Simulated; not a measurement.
Calculated ⁸¹Br nuclear quadrupole resonance for LiAl₂H₆BrO₆

Cell: a computed structure from the Materials Project (it need not be an observed phase), its atoms then relaxed with PBE in this cell.

```cif
data_LiAl2H6BrO6
_symmetry_space_group_name_H-M 'P6_3/mcm'
_symmetry_Int_Tables_number 193
_cell_length_a 5.2035
_cell_length_b 5.2035
_cell_length_c 14.5320
_cell_angle_alpha 90.000
_cell_angle_beta 90.000
_cell_angle_gamma 120.000
loop_
_atom_site_label
_atom_site_type_symbol
_atom_site_symmetry_multiplicity
_atom_site_Wyckoff_symbol
_atom_site_fract_x
_atom_site_fract_y
_atom_site_fract_z
Li Li 2 b 0.0000 0.0000 0.5000
Al Al 4 d 0.3333 0.6667 0.5000
H H 12 k 0.0000 0.6833 0.8687
Br Br 2 a 0.0000 0.0000 0.2500
O O 12 k 0.0000 0.6306 0.9332
```

One atom of each set is listed.

Computed with an electronic-structure code: DFT, PBEsol, plane waves and PAW, scalar-relativistic, 420 eV cutoff, Γ-centred 5×5×2 k-points, Fermi–Dirac smearing 0.02 eV.

⁸¹Br: I = 3/2, Q = 257.9 mb (year-2017 value). Static lattice, zero field.

Task: Predict the zero-field ⁸¹Br lines of each site.

Result: For I = 3/2 there is one line, ν = (|C_Q|/2)(1 + η²/3)^½.

```
site  atoms  V_zz (10²¹ V/m²)  C_Q (MHz)     η  line frequencies (MHz)
  Br      2              1.07       6.68  0.00                    3.34
```

Task: And for 79Br (I = 3/2, Q = 308.7 mb) on Br?

Result: C_Q scales with Q to 7.99 MHz, with lines at 4.00 MHz.

An axis of threefold or higher order runs through Br, so V_zz lies along it and η is zero.

The largest force is 0.3 eV/Å, so the atoms aren't at the calculated equilibrium and relaxing them would move these values.

The run behind this (32 atoms in its input) took 16 s on one thread of Intel Xeon 6975P-C (Granite Rapids), with a peak memory of 0.75 GiB. Launch command: `dft run input.yaml --threads 1 --pin off --max-ram 2560MiB --backend cpu --events-out ev --progress --plain --runs-dir out`. The host was shared, so the time is rough. The program was a development build.
